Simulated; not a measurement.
## AuCu3-type GdPd3

Method: PBE+U (U_eff = 6 eV on Gd 4f), scalar-relativistic; collinear spin; PAW, 420 eV, 8×8×8 k-mesh, Gaussian smearing of 0.05 eV; PAW files: the program's generated set soft_2.

```xyz
4
Lattice="4.1546 0.0000 0.0000 0.0000 4.1546 0.0000 0.0000 0.0000 4.1546" Properties=species:S:1:pos:R:3 pbc="T T T"
Gd    0.0000    0.0000    0.0000
Pd    0.0000    2.0773    2.0773
Pd    2.0773    2.0773    0.0000
Pd    2.0773    0.0000    2.0773
```

The start was a prototype's sites filled with these elements; the Crystallography Open Database holds the compound in this structure.

Magnetic state: ferromagnetic, site spin moments Gd 7.02 μB.

The cell is relaxed to zero pressure at this level.

The cell has space group Pm-3m (read at 0.01 Å). In it the stress is 0.00, 0.00, 0.00, 0.00, 0.00, 0.00 GPa and the largest force component 0.000 eV/Å. Each change below starts from this cell, without further relaxation. Stress is in GPa, positive in compression, in the order xx, yy, zz, yz, xz, xy; energies are counted from the cell above and are free energies with the smearing's entropy, which match forces and stress in a metal.

Q: What happens when atom 1 (Gd) is moved by 0.02 Å along x?

A: The energy changes by 1.2 meV per cell, and the force on it along the shift is -0.123 eV/Å (−F/u = 6.14 eV/Å²). Stress: 0.01, 0.01, 0.01, 0.00, 0.00, 0.00.
| atom | Fx (eV/Å) | Fy | Fz |
| --- | --- | --- | --- |
| Gd1 | -0.123 | 0.000 | 0.000 |
| Pd2 | -0.004 | 0.000 | 0.000 |
| Pd3 | 0.064 | 0.000 | 0.000 |
| Pd4 | 0.064 | 0.000 | 0.000 |
In a harmonic crystal the energy would rise by −½F·u = ½ × 6.14 × 0.02² eV = 1.2 meV, which matches.

Q: A single strain component, atoms carried along, gave the stress 0.00, 0.02, 0.02, -0.65, 0.00, 0.00. Which component, and about how large?

A: An engineering strain of 1 % in yz; the energy changes by 1.4 meV per cell.

Q: All atoms and the cell are disturbed at random:
```xyz
4
Lattice="4.0798 -0.0384 0.0296 -0.0384 4.2058 -0.0273 0.0296 -0.0273 4.2588" Properties=species:S:1:pos:R:3 pbc="T T T"
Gd    0.0906   -0.0535    0.2048
Pd   -0.0534    2.0687    2.0031
Pd    2.0536    2.0227    0.0044
Pd    1.9801    0.1021    2.0487
```
Give the energy change, the stress and the forces.

A: 434.8 meV per cell; stress 3.44, 1.19, 0.62, 0.03, 0.83, 1.31 GPa. Spin moments: Gd 6.98 μB.
```tsv
atom	Fx (eV/Å)	Fy	Fz
Gd1	-0.722	-0.074	-1.839
Pd2	0.116	0.326	1.124
Pd3	-0.001	0.379	-0.485
Pd4	0.607	-0.631	1.199
```

Scalar-relativistic only: spin–orbit splittings of the heavy atoms' levels are missing. The run wasn't fully tested for a lower electronic state. Site moments are of spin, integrated over atomic spheres. The relaxed cell is 6 % larger in volume than the cell of this structure in the Crystallography Open Database (16.98 Å³/atom, 1984).

Time and hardware: 4 timed runs behind this (inputs of 4 atoms) needed 5 to 25 s of wall time each, on 4 threads of AMD EPYC 9R45 (Zen 5). Launch command: `dft run input.yaml --threads 4 --pin off --max-ram 7168MiB --backend cpu --events-out ev --progress --plain --runs-dir out`. The hosts were shared with other jobs. The program was a development build.
